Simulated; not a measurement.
**Eigenvalues along a path: Ti$_{2}$S (1H layer)**

```xyz
3
Lattice="3.1306 0.0000 0.0000 -1.5653 2.7112 0.0000 0.0000 0.0000 19.1291" Properties=species:S:1:pos:R:3 pbc="T T T"
S     0.0000    0.0000    9.5646
Ti    0.0000    1.8075   11.1291
Ti    0.0000    1.8075    8.0000
```

The layer was relaxed from a prototype, whose stability wasn't tested.

Computed with an electronic-structure code; functional r²SCAN, scalar-relativistic. Settings: a Γ-centred 12×12×1 k mesh, Fermi–Dirac smearing of 0.03 eV, no spin polarisation. Methods: LAPW: all electrons, basis error target 1 meV/atom.

Path points, in fractions of the reciprocal vectors: Γ (0.000, 0.000, 0.000), M (0.500, 0.000, 0.000), K (0.333, 0.333, 0.000). Levels in eV from the Fermi level; bands 13 to 21, counted from the lowest band of the run. The gap is zero.

```
# k(1/Å) point b13 b14 b15 b16 b17 b18 b19 b20 b21
0.000 Γ -16.34 -7.25 -2.95 -2.95 -2.80 -0.47 -0.38 0.40 0.40
0.166 - -16.27 -7.17 -3.29 -3.00 -2.70 -0.59 -0.30 0.36 0.48
0.331 - -16.09 -6.93 -4.10 -3.16 -2.41 -0.83 -0.26 0.30 0.71
0.497 - -15.80 -6.60 -5.11 -3.38 -1.97 -1.05 -0.39 0.21 1.03
0.662 - -15.44 -6.25 -6.11 -3.62 -1.56 -1.13 -0.48 0.10 1.28
0.828 - -15.08 -6.98 -5.98 -3.82 -1.45 -1.08 -0.25 0.08 1.32
0.993 - -14.80 -7.58 -5.83 -3.95 -1.53 -1.00 0.09 0.22 1.30
1.159 M -14.69 -7.80 -5.78 -4.00 -1.57 -0.98 0.24 0.32 1.28
1.254 - -14.68 -7.78 -5.77 -4.13 -1.49 -0.95 0.23 0.30 1.26
1.350 - -14.65 -7.70 -5.75 -4.46 -1.29 -0.86 0.20 0.24 1.17
1.445 - -14.60 -7.59 -5.72 -4.90 -1.04 -0.72 0.14 0.17 1.02
1.541 - -14.55 -7.43 -5.69 -5.38 -0.78 -0.54 0.06 0.12 0.83
1.637 - -14.50 -7.24 -5.83 -5.66 -0.53 -0.34 -0.03 0.11 0.62
1.732 - -14.46 -7.05 -6.20 -5.64 -0.33 -0.19 -0.12 0.15 0.43
1.828 K -14.44 -6.95 -6.37 -5.63 -0.24 -0.17 -0.14 0.23 0.31
2.019 - -14.53 -7.09 -5.94 -5.67 -0.32 -0.28 -0.24 0.02 0.57
2.210 - -14.80 -6.92 -5.80 -5.26 -0.62 -0.61 -0.27 -0.12 0.89
2.401 - -15.20 -6.32 -6.05 -4.53 -1.13 -0.98 -0.16 -0.06 0.98
2.592 - -15.64 -6.43 -5.41 -3.85 -1.72 -1.08 -0.10 0.11 0.66
2.783 - -16.01 -6.83 -4.34 -3.32 -2.28 -0.91 -0.17 0.27 0.67
2.975 - -16.25 -7.14 -3.38 -3.03 -2.67 -0.62 -0.28 0.35 0.51
3.166 Γ -16.34 -7.25 -2.95 -2.95 -2.80 -0.47 -0.38 0.40 0.40
```

The run behind this (3 atoms in its input) took 42 s on one thread of Intel Xeon 6975P-C (Granite Rapids), with a peak memory of 0.52 GiB. Launch command: `dft run input.yaml --threads 1 --pin off --max-ram 3584MiB --backend cpu --events-out ev --progress --plain --runs-dir out`. The host was shared, so the time is rough. The program was a development build.
